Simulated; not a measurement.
Hubbard U on the Yb 4f shell by linear response in 3 crystals

Plane waves and PAW to 420 eV, scalar-relativistic (no spin–orbit coupling). PBE, spin: collinear, parallel start, one shot from U = 0, q mesh 2×2×2, projectors: all electron orthogonalised atomic.

| compound | space group | volume (Å³/atom) | k-mesh |
| --- | --- | --- | --- |
| KYbS2 | R-3m | 24.70 | 8×8×8 |
| NaYbS2 | R-3m | 22.07 | 8×8×8 |
| RbYbO2 | R-3m | 16.15 | 6×6×6 |

(1) What U results?

## Answers

(1) 
```csv
compound,U (eV),occupation in the last response cycle,χ0 (1/eV),χ (1/eV)
KYbS2,6.84,13.40,-2.539,-0.138
NaYbS2,6.81,13.41,-2.586,-0.139
RbYbO2,7.62,13.21,-2.911,-0.126
```

U runs from 6.8 to 7.6 eV. It comes from inverting the responses of all sites together, so it differs a little from 1/χ0 − 1/χ of the on-site terms shown. The q mesh wasn't varied here. Runs in doubt, unstable responses and runs with an antiparallel start are left out.

Caveats: near a full or half-full shell U depends strongly on the state from which it is measured (KYbS2, NaYbS2); only parallel moments were run, and the real order may differ; the cell was built on a prototype listed for this compound, which may not be its ambient form (RbYbO2).

Cost: 3 timed runs behind this (inputs of 4 atoms) took 78 s to 4.5 min of wall time each, on 4 threads of Arm Neoverse V2. Launch command: `dft run input.yaml --threads 4 --pin off --max-ram 6144MiB --backend cpu --events-out ev --progress --plain --runs-dir out`. The hosts were shared with other jobs. The program was a development build.
